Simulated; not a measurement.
# The Cu atom: HSE06 and PBE0 beside PBE

How do the levels and moments change when part of the exchange is made exact, and what does it cost? PBE is run first for comparison.

Computed with the unnamed code (DFT, plane waves (420 eV) with PBE-made PAW files, scalar-relativistic; functionals as named at each step, unless a step says otherwise).

**1. The system in its box**

The box measures 14.0 × 14.4 × 14.8 Å; its three sides differ, so that it imposes no cubic symmetry.

Coordinates:

```
CELL_PARAMETERS angstrom
14.00000 0.00000 0.00000
0.00000 14.40000 0.00000
0.00000 0.00000 14.80000
ATOMIC_POSITIONS crystal
Cu 0.50000 0.50000 0.50000
```

**2. PBE**

The run with PBE.

input.yaml

```yaml
crystal:
  lattice:
    - [14.0, 0.0, 0.0]
    - [0.0, 14.4, 0.0]
    - [0.0, 0.0, 14.8]
  atoms:
    - { symbol: Cu, position: [0.5, 0.5, 0.5], spin: 1.0 }
  symmetry: { detect: false, time_reversal: true }
hamiltonian:
  xc: pbe
  pseudopotentials:
    kind: paw
    paw:
      Cu: "pseudopotentials/Cu.paw"
basis:
  ecutwfc: 420
  fft_grid_basis: typed
kpoints:
  mp_grid: { grid: [1, 1, 1], shift: [0, 0, 0] }
magnetization:
  spin_polarized: true
scf:
  occupations: { method: fermi_dirac, width: 0.01 }
```

Run with:

```sh
$ dft run input.yaml --threads 4 --pin off --max-ram 10240MiB --backend cpu --events-out ev --progress --plain --runs-dir out
```

Log, shortened:

```text
Warning: RAYON_NUM_THREADS=4 ignored (pool sized by the plan → 4); use --threads N
[...]
Pseudopotentials: kind: paw
Pseudopotential: Cu, paw, valence charge 19, recommended cutoff 420 eV (normal), <dir>
Functional definition: PBE
[...]
Crystal: 1 atoms, lattice volume = 2983.680 Å³
Basis set: ecut = 420 eV, 58327 PW (Γ)
Bands: 14, of which v1, the nominal top of the filled ones, is band 10 counted from 1 (9 counted from 0)
Symmetry: 1 space group operations
k-points: 1
[...]
Starting moments: Σ|m| = 1 μB on 1 of 1 site
[...]
SCF iter   1: F=—  HF=-6621.292450 eV  |F-HF|=—  |Δ(HF+E_count)|=         —  Δρ=8.26e-3 (↑8.26e-3 ↓7.16e-3)  dr2=2.47e-2  dr2_m=1.63e0  M=1.000 μB ∫|m|=1.000 μB  β_m=0.30  ethr=1.28e-4  ⟨swp⟩=1.0  Hψ=246  notcnv=0
[...]
spin=Collinear: Resta preconditioning applied to the charge; magnetization (m = ρ↑ − ρ↓) channel mixes plain (no charge-response kernel on spin).
[...]
spin-set hold released at iteration 2 (site moments show no strong build): the magnetisation degrees of freedom join the quasi-Newton model from the next iteration; the mixer history was kept
[...]
SCF iter  10: F=-6621.649793 eV  HF=-6621.649793 eV  |F-HF|=2.50e-9  |Δ(HF+E_count)|=   8.75e-9  Δρ=9.16e-8 (↑9.16e-8 ↓4.19e-8)  dr2=2.89e-10  dr2_m=2.28e-11  M=1.000 μB ∫|m|=1.111 μB  ethr=5.26e-10  ⟨swp⟩=2.5  Hψ=56  notcnv=0
[...]
iteration 10: the least curvature of the free energy that was read at this close is 0.599 (0.826 in the run's own bands): not negative
SCF converged after 10 iterations
Magnetization: 1.0000 μB (10.0000 up, 9.0000 down)
Absolute magnetization: 1.0959 μB (∫|ρ↑−ρ↓|, with the PAW one-centre terms)
Spin contamination: 0.0025 ħ² per cell (⟨S²⟩ above its minimum at these occupations)
Per-site moments (μB) at R_I (Å): [(0.9999696524827615, 5.775)]
Free energy (F): -6621.649793 eV
[...]
E sigma→0 (E₀):  -6621.649793 eV
Fermi energy:    -4.379081 eV
[...]
--- Band table (eV) ---
  k-point 0 ↑: bands = ["-114.4982", "-71.9472", "-71.9472", "-71.9472", "-4.9684", "-4.9684", "-4.9684", "-4.9684", "-4.9684", "-4.9155", "-0.8684", "-0.8669", "-0.8651", "-0.1257"]
[...]
```

Run time: 12 s. Hardware: 4 threads of Arm Neoverse V1, shared host; peak memory 1.6 GiB.

**3. HSE06**

The run with HSE06.

Changes to input.yaml since step 2:

```diff
@@ -9,3 +9,3 @@
 hamiltonian:
-  xc: pbe
+  xc: hse06
   pseudopotentials:
@@ -23 +23,6 @@
   occupations: { method: fermi_dirac, width: 0.01 }
+output:
+  write_density: true
+  write_potential: true
+  elf: true
+  volumetric_format: npy
```

Run with:

```sh
$ dft run input.yaml --threads 4 --pin off --max-ram 10240MiB --backend cpu --events-out ev --progress --plain --runs-dir out
```

Log:

```text
Warning: RAYON_NUM_THREADS=4 ignored (pool sized by the plan → 4); use --threads N
Engine: dft, aarch64-unknown-linux-gnu
[... 2 set-up lines as earlier in the session ...]
Functional definition: HSE06
  parameter a = 0.25
  parameter omega = 0.11/bohr
  exchange = pbe_x - a*pbe_x_sr(omega) + a*exact_x_sr(omega)
  correlation = pbe_c
Crystal: 1 atoms, lattice volume = 2983.680 Å³
Basis set: ecut = 420 eV, 58327 PW (Γ)
Bands: 14, of which v1, the nominal top of the filled ones, is band 10 counted from 1 (9 counted from 0)
[... 1 set-up line as earlier in the session ...]
k-points: 1
Non-local potential: Cu, projectors of the file, l = 0: 3, l = 1: 2, l = 2: 3, l = 3: 1
PAW form: soft (Blöchl's): semilocal exchange-correlation on the pseudo side does not see the compensation charge
PAW frozen core: Cu, regenerated for the run's functional, and the local potential with it (the file was generated under x = pbe(κ = 0.804, μ = 0.2195149727645171), c = pbe(β = 0.06672455060314922))
PAW one-centre angular grid: Cu, 590 points (default); XC on 64 Gauss nodes
Initial density: superposition of atomic densities (neutral atoms: chi_scale 0, normalization atom)
Starting moments: Σ|m| = 1 μB on 1 of 1 site
Initial wavefunctions: pseudopotential atomic-orbital guess
Functional: x = pbe(κ = 0.804, μ = 0.2195149727645171), c = pbe(β = 0.06672455060314922), warm-up for x = pbe(κ = 0.804, μ = 0.2195149727645171) + 0.25 (exact − pbe) at short range (hse, ω = 0.20786987370883472 Å⁻¹), c = pbe(β = 0.06672455060314922); HSE06 as pw.x's `hse` composes it (authors' and Libxc's form: `xc: wpbeh`)
iter 1 solved again at ethr=2.59e-4 eV; its pass at ethr=1.00e-1 eV (dr2=4.92e-2 eV) is discarded
SCF iter   1: F=—  HF=-6621.292853 eV  |F-HF|=—  |Δ(HF+E_count)|=         —  Δρ=8.33e-3 (↑8.33e-3 ↓6.63e-3)  dr2=5.88e-2  dr2_m=1.53e0  M=1.000 μB ∫|m|=1.000 μB  β_m=0.30  ethr=2.59e-4  ⟨swp⟩=20.0  Hψ=250  notcnv=2  reapply=1
preconditioner: auto → none  [insulator: Δε(μ)=0.064 eV  Ē_g=4.004 eV  σ=0.010 eV  W_gap=0.90  n_scr=80 (ndim 8)  ℏωp=2.3 eV  f_vac=0.949  D(μ)=16.57/eV (n_scr^D=56)]
SCF iter   2: F=—  HF=-6621.453093 eV  |F-HF|=—  |Δ(HF+E_count)|=   1.60e-1  Δρ=7.27e-3 (↑5.45e-3 ↓7.27e-3)  dr2=6.33e-2  dr2_m=1.11e0  M=1.000 μB ∫|m|=1.000 μB  β_m=0.30  ethr=2.59e-4  ⟨swp⟩=4.0  Hψ=86  notcnv=0  defer=4
SCF iter   3: F=—  HF=-6621.531095 eV  |F-HF|=—  |Δ(HF+E_count)|=   7.80e-2  Δρ=5.16e-3 (↑4.39e-3 ↓5.16e-3)  dr2=1.26e-2  dr2_m=6.24e-1  M=1.000 μB ∫|m|=1.000 μB  β_m=1.00  ethr=2.59e-4  ⟨swp⟩=3.0  Hψ=66  notcnv=0
SCF iter   4: F=—  HF=-6621.539107 eV  |F-HF|=—  |Δ(HF+E_count)|=   8.01e-3  Δρ=7.82e-4 (↑2.08e-4 ↓7.82e-4)  dr2=7.84e-3  dr2_m=6.64e-3  M=1.000 μB ∫|m|=1.042 μB  β_m=1.00  ethr=6.66e-5  ⟨swp⟩=5.5  Hψ=105  notcnv=0  defer=4
SCF iter   5: F=—  HF=-6621.581371 eV  |F-HF|=—  |Δ(HF+E_count)|=   4.23e-2  Δρ=4.61e-4 (↑2.31e-4 ↓4.61e-4)  dr2=1.06e-2  dr2_m=3.80e-4  M=1.000 μB ∫|m|=1.058 μB  β_m=1.00  ethr=4.13e-5  ⟨swp⟩=3.5  Hψ=68  notcnv=0  defer=1
SCF iter   6: F=—  HF=-6621.613224 eV  |F-HF|=—  |Δ(HF+E_count)|=   3.19e-2  Δρ=3.89e-4 (↑2.10e-4 ↓3.89e-4)  dr2=7.88e-3  dr2_m=2.26e-4  M=1.000 μB ∫|m|=1.070 μB  β_m=1.00  ethr=4.13e-5  ⟨swp⟩=2.5  Hψ=60  notcnv=0
SCF iter   7: F=—  HF=-6621.629328 eV  |F-HF|=—  |Δ(HF+E_count)|=   1.61e-2  Δρ=2.97e-4 (↑2.00e-4 ↓2.97e-4)  dr2=5.04e-3  dr2_m=6.67e-5  M=1.000 μB ∫|m|=1.077 μB  β_m=0.30  ethr=4.13e-5  ⟨swp⟩=2.5  Hψ=57  notcnv=0  defer=1
SCF iter   8: F=—  HF=-6621.638847 eV  |F-HF|=—  |Δ(HF+E_count)|=   9.52e-3  Δρ=2.14e-4 (↑4.39e-5 ↓2.14e-4)  dr2=5.23e-4  dr2_m=4.38e-4  M=1.000 μB ∫|m|=1.090 μB  β_m=1.00  ethr=2.65e-5  ⟨swp⟩=3.0  Hψ=69  notcnv=0  defer=4
SCF iter   9: F=—  HF=-6621.643097 eV  |F-HF|=—  |Δ(HF+E_count)|=   4.25e-3  Δρ=7.36e-5 (↑1.10e-5 ↓7.36e-5)  dr2=9.59e-5  dr2_m=3.72e-5  M=1.000 μB ∫|m|=1.095 μB  β_m=1.00  ethr=2.75e-6  ⟨swp⟩=4.5  Hψ=79  notcnv=0  defer=4
SCF iter  10: F=—  HF=-6621.646101 eV  |F-HF|=—  |Δ(HF+E_count)|=   3.00e-3  Δρ=3.92e-5 (↑3.92e-5 ↓2.16e-5)  dr2=1.07e-5  dr2_m=2.47e-5  M=1.000 μB ∫|m|=1.100 μB  β_m=1.00  ethr=5.05e-7  ⟨swp⟩=4.0  Hψ=80  notcnv=0  defer=1
SCF iter  11: F=—  HF=-6621.647736 eV  |F-HF|=—  |Δ(HF+E_count)|=   1.63e-3  Δρ=2.86e-5 (↑2.86e-5 ↓1.21e-5)  dr2=7.14e-6  dr2_m=1.10e-5  M=1.000 μB ∫|m|=1.103 μB  β_m=1.00  ethr=5.65e-8  ⟨swp⟩=5.0  Hψ=95  notcnv=0
SCF iter  12: F=—  HF=-6621.648644 eV  |F-HF|=—  |Δ(HF+E_count)|=   9.08e-4  Δρ=2.10e-5 (↑2.10e-5 ↓9.05e-6)  dr2=2.45e-6  dr2_m=6.09e-6  M=1.000 μB ∫|m|=1.105 μB  β_m=1.00  ethr=3.76e-8  ⟨swp⟩=5.0  Hψ=95  notcnv=0
SCF iter  13: F=—  HF=-6621.649137 eV  |F-HF|=—  |Δ(HF+E_count)|=   4.93e-4  Δρ=1.34e-5 (↑1.34e-5 ↓8.07e-6)  dr2=4.87e-7  dr2_m=3.12e-6  M=1.000 μB ∫|m|=1.107 μB  β_m=0.30  ethr=1.29e-8  ⟨swp⟩=5.0  Hψ=85  notcnv=0
Mixer restart at iter 13: flushing history
spin-set hold released at iteration 13 (site moments contracting): the magnetisation degrees of freedom join the quasi-Newton model from the next iteration; the mixer history was flushed
SCF iter  14: F=—  HF=-6621.649427 eV  |F-HF|=—  |Δ(HF+E_count)|=   2.90e-4  Δρ=1.57e-5 (↑1.57e-5 ↓1.34e-5)  dr2=9.29e-8  dr2_m=5.78e-6  M=1.000 μB ∫|m|=1.108 μB  β_m=0.65  ethr=2.56e-9  ⟨swp⟩=5.0  Hψ=88  notcnv=0
SCF iter  15: F=-6621.649727 eV  HF=-6621.649729 eV  |F-HF|=2.03e-6  |Δ(HF+E_count)|=   3.02e-4  Δρ=1.64e-5 (↑1.64e-5 ↓5.24e-6)  dr2=2.22e-6  dr2_m=3.21e-6  M=1.000 μB ∫|m|=1.111 μB  ethr=4.89e-10  ⟨swp⟩=6.5  Hψ=115  notcnv=0
SCF 1 stopped early in 15 iterations: F = -6621.649727 eV  dr2 = 2.22e-6
Initial density: handed on by an earlier stage of this run
Starting moments: Σ|m| = 1 μB on 1 of 1 site; this step starts from the density that it was given
Initial wavefunctions: those handed on with the density
Functional: x = pbe(κ = 0.804, μ = 0.2195149727645171) + 0.25 (exact − pbe) at short range (hse, ω = 0.20786987370883472 Å⁻¹), c = pbe(β = 0.06672455060314922); HSE06 as pw.x's `hse` composes it (authors' and Libxc's form: `xc: wpbeh`)
Exchange kernel: α = 0.2500, screened, ω = 0.2079 Å⁻¹, Wigner–Seitz truncation, v(0) = 1021.6430 eV·Å³, q-mesh 1×1×1, nearest image of the exchange supercell L = 14.00 Å, pair-density grid 64×72×72, without the augmentation charges, whose exchange is taken in its separable form (sized by the pseudopotential files, 96×100×100 at the most)
Frozen-core exchange: fock
SCF iter   1: F=—  HF=-6621.148608 eV  |F-HF|=—  |Δ(HF+E_count)|=         —  Δρ=1.85e-3 (↑1.85e-3 ↓1.72e-3)  dr2=2.43e-1  dr2_m=1.25e-4  M=1.000 μB ∫|m|=1.100 μB  β_m=0.30  ethr=1.17e-7  ⟨swp⟩=17.5  Hψ=259  notcnv=0
preconditioner: auto → none  [insulator: Δε(μ)=1.989 eV  Ē_g=6.638 eV  σ=0.010 eV  W_gap=1.00  n_scr=80 (ndim 8)  ℏωp=2.3 eV  f_vac=0.951  D(μ)=0.00/eV (n_scr^D=0)]
SCF iter   2: F=—  HF=-6621.085678 eV  |F-HF|=—  |Δ(HF+E_count)|=   6.29e-2  Δρ=4.35e-4 (↑4.35e-4 ↓3.83e-4)  dr2=1.51e-2  dr2_m=6.86e-5  M=1.000 μB ∫|m|=1.103 μB  β_m=0.34  ethr=1.17e-7  ⟨swp⟩=8.5  Hψ=171  notcnv=0  defer=3
SCF iter   3: F=—  HF=-6621.093169 eV  |F-HF|=—  |Δ(HF+E_count)|=   7.49e-3  Δρ=1.63e-4 (↑1.63e-4 ↓1.59e-4)  dr2=1.21e-3  dr2_m=4.12e-5  M=1.000 μB ∫|m|=1.106 μB  β_m=0.60  ethr=1.17e-7  ⟨swp⟩=6.5  Hψ=139  notcnv=0
SCF iter   4: F=—  HF=-6621.093402 eV  |F-HF|=—  |Δ(HF+E_count)|=   2.32e-4  Δρ=5.09e-4 (↑5.09e-4 ↓4.50e-4)  dr2=1.65e-2  dr2_m=2.52e-5  M=1.000 μB ∫|m|=1.103 μB  β_m=0.50  ethr=1.17e-7  ⟨swp⟩=6.5  Hψ=135  notcnv=0
SCF iter   5: F=—  HF=-6621.091513 eV  |F-HF|=—  |Δ(HF+E_count)|=   1.89e-3  Δρ=3.13e-4 (↑3.13e-4 ↓2.77e-4)  dr2=6.24e-3  dr2_m=9.49e-6  M=1.000 μB ∫|m|=1.104 μB  β_m=0.72  ethr=1.17e-7  ⟨swp⟩=5.5  Hψ=103  notcnv=0
SCF iter   6: F=—  HF=-6621.090452 eV  |F-HF|=—  |Δ(HF+E_count)|=   1.06e-3  Δρ=8.62e-5 (↑8.62e-5 ↓7.44e-5)  dr2=4.78e-4  dr2_m=9.70e-7  M=1.000 μB ∫|m|=1.105 μB  β_m=0.68  ethr=1.17e-7  ⟨swp⟩=6.0  Hψ=113  notcnv=0
SCF iter   7: F=—  HF=-6621.090376 eV  |F-HF|=—  |Δ(HF+E_count)|=   7.57e-5  Δρ=1.52e-5 (↑1.52e-5 ↓1.24e-5)  dr2=1.36e-5  dr2_m=5.44e-8  M=1.000 μB ∫|m|=1.105 μB  β_m=0.81  ethr=1.17e-7  ⟨swp⟩=5.0  Hψ=90  notcnv=0
iter 8 solved again at ethr=5.54e-10 eV; its pass at ethr=7.16e-8 eV (dr2=1.05e-7 eV) is discarded
SCF iter   8: F=-6621.090374 eV  HF=-6621.090374 eV  |F-HF|=1.05e-7  |Δ(HF+E_count)|=   2.51e-6  Δρ=1.39e-6 (↑1.39e-6 ↓9.32e-7)  dr2=9.68e-8  dr2_m=1.48e-9  M=1.000 μB ∫|m|=1.105 μB  ethr=5.54e-10  ⟨swp⟩=6.0  Hψ=158  notcnv=0  defer=1
SCF 2 converged in 8 iterations: F = -6621.090374 eV  dr2 = 9.68e-8
hybrid outer 1: dexx = +6.630e-3 eV, tail = 2.77e-5 eV
Exchange kernel: α = 0.2500, screened, ω = 0.2079 Å⁻¹, Wigner–Seitz truncation, v(0) = 1021.6430 eV·Å³, q-mesh 1×1×1, nearest image of the exchange supercell L = 14.00 Å, pair-density grid 64×72×72, without the augmentation charges, whose exchange is taken in its separable form (sized by the pseudopotential files, 96×100×100 at the most)
Frozen-core exchange: fock
SCF iter   1: F=—  HF=-6621.090387 eV  |F-HF|=—  |Δ(HF+E_count)|=         —  Δρ=3.34e-6 (↑3.34e-6 ↓3.08e-6)  dr2=2.65e-7  dr2_m=1.21e-9  M=1.000 μB ∫|m|=1.105 μB  β_m=0.30  ethr=7.29e-7  ⟨swp⟩=3.0  Hψ=65  notcnv=0
preconditioner: auto → none  [insulator: Δε(μ)=1.961 eV  Ē_g=5.928 eV  σ=0.010 eV  W_gap=1.00  n_scr=80 (ndim 8)  ℏωp=2.3 eV  f_vac=0.951  D(μ)=0.00/eV (n_scr^D=0)]
SCF iter   2: F=—  HF=-6621.090387 eV  |F-HF|=—  |Δ(HF+E_count)|=   1.25e-7  Δρ=2.63e-6 (↑2.63e-6 ↓2.11e-6)  dr2=1.75e-7  dr2_m=3.58e-9  M=1.000 μB ∫|m|=1.105 μB  β_m=0.40  ethr=1.37e-9  ⟨swp⟩=4.0  Hψ=77  notcnv=0
SCF iter   3: F=—  HF=-6621.090387 eV  |F-HF|=—  |Δ(HF+E_count)|=   8.70e-8  Δρ=1.31e-6 (↑1.03e-6 ↓1.31e-6)  dr2=1.18e-7  dr2_m=1.36e-9  M=1.000 μB ∫|m|=1.105 μB  β_m=0.36  ethr=9.11e-10  ⟨swp⟩=4.0  Hψ=76  notcnv=0
SCF iter   4: F=-6621.090387 eV  HF=-6621.090387 eV  |F-HF|=1.81e-8  |Δ(HF+E_count)|=   5.91e-8  Δρ=5.89e-7 (↑4.86e-7 ↓5.89e-7)  dr2=1.63e-8  dr2_m=1.07e-9  M=1.000 μB ∫|m|=1.105 μB  ethr=6.13e-10  ⟨swp⟩=3.0  Hψ=58  notcnv=0
SCF 3 converged in 4 iterations: F = -6621.090387 eV  dr2 = 1.63e-8
hybrid outer 2: dexx = +2.633e-7 eV, tail = 1.16e-7 eV, Δε = 4.11e-3 eV (about 3.43e-4 eV left of the loop's levels)
WARN: The output density's exchange-correlation potential varies sharply where the density is thin. Do not read a vacuum level from v_tot or v_xc, or from such a field of the output density. On a cell that repeats whose density bears no net charge and no dipole along the vacuum's axis use v_es (v_loc + v_h of the components); under efield.dipole_correction with no amplitude use v_es + v_field, which holds any external_charges[].barrier, or the levels of the report's work_function block, which leave it out; under a non-zero efield.amplitude the vacuum is tilted and has no level; on a cell that repeats and bears such a dipole with no correction it is tilted too, and efield.dipole_correction with no amplitude gives each side of its ramp a level where efield: is served; in a cell that repeats whose density bears a net charge (total_charge, or a fill off its count) it is curved and has none; of a slab under crystal.periodic whose density bears no net charge use v_es, which has a level on each side, short of where the two are joined; of another it falls or rises all the way out and has none; of a slab beside external_charges read slab_vacuum_level instead, which it has where they leave it neutral. The grid or the basis barely resolves most such structure, and the values can differ between equally converged runs; as a rule a tighter scf.convergence.dr2_threshold does not remove it. Where the density itself ripples (under the LDA too) a higher basis.ecutwfc lessens it. The files hold the spikes' plane waves up to the density's cutoff. Files: v_tot_of_output_density and the like, and their columns of v_z.tsv (output.write_potential); v_xc_of_output_density and the like, and their columns of v_comp_z.tsv (output.write_potential_components). Measured: with its Gaussian average of σ = 0.25 Å subtracted twice, the exchange-correlation potential is over 0.1 eV at 5886 of the grid points where the equally averaged density (valence and model cores) is under 1e-3 e/Å³, and 2.60 eV at the most among them, at an averaged density of 1.7e-4 e/Å³. The input density's (outcome.potential() and, of a run that writes arrays, v_tot and v_xc) is over 0.1 eV, so measured, at 5897 points of its own thin density, 2.60 eV at the most. See output.write_potential in the manual, Limitations
this state was not tested for a lower state beside it, because the functional holds exact exchange (a hybrid, or Hartree-Fock), whose exchange loop this test does not read (fock_operator); the stability check (scf.self_checks: high) cannot read this state: a pseudopotential is PAW: the check reads norm-conserving sets alone
hybrid SCF converged: 2 outer / 12 inner (+15 warm-up), last move |dexx| = 2.63e-7 eV, tail = 1.16e-7 eV
Magnetization: 1.0000 μB (10.0000 up, 9.0000 down)
Absolute magnetization: 1.0910 μB (∫|ρ↑−ρ↓|, with the PAW one-centre terms)
Spin contamination: 0.0022 ħ² per cell (⟨S²⟩ above its minimum at these occupations)
Per-site moments (μB) at R_I (Å): [(0.9999672403905183, 5.775)]
Free energy (F): -6621.090387 eV
Frozen-core exchange: fock
Harris-Foulkes:  -6621.090387 eV  (|F-HF|=1.81e-8)
Internal energy: -6621.090387 eV  (E = F + TS)
E sigma→0 (E₀):  -6621.090387 eV
Fermi energy:    -4.077605 eV
--- Per-component energies (eV) ---
  E_band       = -770.688556
  E_kinetic    = 301.623482
  E_local      = -9306.753789  (includes V_loc(G=0)·N_el)
  E_nonlocal   = 421.421223
  E_hartree    = 4248.610039
  E_xc         = -66.935094
  E_vxc        = -85.194017  (∫ρ·V_xc dr)
  E_exx        = -109.393911  (= α·E_x^exact, valence–valence)
  E_paw        = -1597.587806  (= ΣΔE_a)
  E_vpaw       = -380.205130  (= ΣTr[D̂ρ^β])
  E_aug_tail   = 0.000287  (compensation charges beyond the density's cutoff)
  E_ewald      = -511.849552
  E_core_change = -0.225266  (= ΣΔE_core)
  E_smearing   = -0.000000  (= −TS)
  E_closure    = -0.000000  (closes the sum)
  Σ components = -6621.090387   (vs F -6621.090387, Δ=0.00e0)
--- Band table (eV) ---
  k-point 0 ↑: bands = ["-120.6066", "-76.4676", "-76.4676", "-76.4676", "-6.5909", "-6.5909", "-6.5909", "-6.5909", "-6.5909", "-5.0584", "-0.6317", "-0.6293"]
  k-point 0 ↓: bands = ["-120.6173", "-76.5174", "-76.5173", "-76.5173", "-6.4995", "-6.4995", "-6.4995", "-6.4995", "-6.4995", "-3.0968", "0.0924", "0.2135"]
  guard bands above this table: 2 of the run's 14 bands. The solve was not asked for them (output.publish_guard_bands: true or output.eigenvalues: true publishes all)
```

It took 24 s on 4 threads of Arm Neoverse V1, shared host; peak memory 2.5 GiB.

Density in a lattice plane of the grid's cell (edges 14.00 and 14.80 Å, at 0.500 of the third edge), which holds Cu. It is the smooth density of the valence electrons, not physical close to the nuclei.

Ten even steps from ' ' (0.00 e/Å³) to '@' (71.06 e/Å³):
```
                                            
                                            
                                            
                                            
                                            
                                            
                                            
                                            
                                            
                      @@                    
                                            
                                            
                                            
                                            
                                            
                                            
                                            
                                            
                                            
                                            
```
Columns run along the first of these edges and rows up along the second, over one cell in 22 and 20 even steps from the bottom left corner. Atoms in the plane (fractional): Cu at (0.50, 0.50).

Spin density (up less down) in a lattice plane of the grid's cell (edges 14.00 and 14.80 Å, at 0.500 of the third edge), which holds Cu.

Ten even steps from ' ' (-0.30 e/Å³) to '@' (0.06 e/Å³):
```
%%%%%%%%%%%%%%%%%%%%%%%%%%%%%%%%%%%%%%%%%%%%
%%%%%%%%%%%%%%%%%%%%%%%%%%%%%%%%%%%%%%%%%%%%
%%%%%%%%%%%%%%%%%%%%%%%%%%%%%%%%%%%%%%%%%%%%
%%%%%%%%%%%%%%%%%%%%%%%%%%%%%%%%%%%%%%%%%%%%
%%%%%%%%%%%%%%%%%%%%%%%%%%%%%%%%%%%%%%%%%%%%
%%%%%%%%%%%%%%%%%%%%%%%%%%%%%%%%%%%%%%%%%%%%
%%%%%%%%%%%%%%%%%%%%%%%%%%%%%%%%%%%%%%%%%%%%
%%%%%%%%%%%%%%%%%%%%%%@@%%%%%%%%%%%%%%%%%%%%
%%%%%%%%%%%%%%%%%%@@@@@@@@@@%%%%%%%%%%%%%%%%
%%%%%%%%%%%%%%%%%%@@@@  @@@@%%%%%%%%%%%%%%%%
%%%%%%%%%%%%%%%%%%@@@@@@@@@@%%%%%%%%%%%%%%%%
%%%%%%%%%%%%%%%%%%%%%%@@%%%%%%%%%%%%%%%%%%%%
%%%%%%%%%%%%%%%%%%%%%%%%%%%%%%%%%%%%%%%%%%%%
%%%%%%%%%%%%%%%%%%%%%%%%%%%%%%%%%%%%%%%%%%%%
%%%%%%%%%%%%%%%%%%%%%%%%%%%%%%%%%%%%%%%%%%%%
%%%%%%%%%%%%%%%%%%%%%%%%%%%%%%%%%%%%%%%%%%%%
%%%%%%%%%%%%%%%%%%%%%%%%%%%%%%%%%%%%%%%%%%%%
%%%%%%%%%%%%%%%%%%%%%%%%%%%%%%%%%%%%%%%%%%%%
%%%%%%%%%%%%%%%%%%%%%%%%%%%%%%%%%%%%%%%%%%%%
%%%%%%%%%%%%%%%%%%%%%%%%%%%%%%%%%%%%%%%%%%%%
```
Columns run along the first of these edges and rows up along the second, over one cell in 22 and 20 even steps from the bottom left corner. Atoms in the plane (fractional): Cu at (0.50, 0.50).

(Continued in part 2 of 2.)
